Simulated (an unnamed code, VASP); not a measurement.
**Two plane-wave programs on ZrC7**

```
CELL_PARAMETERS angstrom
5.17404 0.00000 0.00000
0.00000 5.17404 0.00000
0.00000 0.00000 5.17404
ATOMIC_POSITIONS crystal
Zr 0.00000 0.00000 0.00000
C 0.25262 0.25262 0.25262
C 0.00000 0.50000 0.50000
C 0.50000 0.50000 0.00000
C 0.50000 0.00000 0.50000
C 0.74738 0.25262 0.74738
C 0.74738 0.74738 0.25262
C 0.25262 0.74738 0.74738
```

Change from the starting cell: species swapped into the Si7Ge type (P-43m, No. 215).

Alike in both runs: task relaxation of cell and atoms; functional PBE; k mesh 4 × 4 × 4; occupations gaussian, width 0.1 eV; no spin polarisation.

```csv
,VASP,unnamed code
version,VASP 6.6.1,unnamed code
potentials or method,"VASP PAW PBE potentials, release 64 (Zr_sv, C)","scalar-relativistic, plane waves, PAW"
plane-wave cutoff (eV),600,420
valence electrons in the cell,40,40
```

VASP gave:

- gap on the k mesh at the Fermi level, each at its own relaxed structure (eV): 0.21
- relaxed volume (Å³/atom): 8.22
- relaxed cell length with the largest relative difference (Å): 4.036
- energy change over the relaxation (meV/atom): -1956

Which values does the unnamed code return?

gap on the k mesh at the Fermi level, each at its own relaxed structure (eV): 0.21; relaxed volume (Å³/atom): 8.21; relaxed cell length with the largest relative difference (Å): 4.034; energy change over the relaxation (meV/atom): -1954.

Caveats: the volume moved by over 15 % (VASP).

Run times:

|  | VASP | unnamed code |
| --- | --- | --- |
| wall time | not given | 38 s |
| run on | 1 core | 1 thread |
| processor | AMD EPYC 7R13 (Zen 3) | Arm Neoverse V1 |
| launch command | `mpirun -np 1 vasp_std > vasp.out` | `dft run input.yaml --threads 1 --pin off --max-ram 2048MiB --backend cpu --events-out ev --progress --plain --runs-dir out` |

Each run was timed once on a host shared with other jobs, which can slow it. The unnamed code's time covers its whole relaxation, of 11 steps. The unnamed code was a development build.
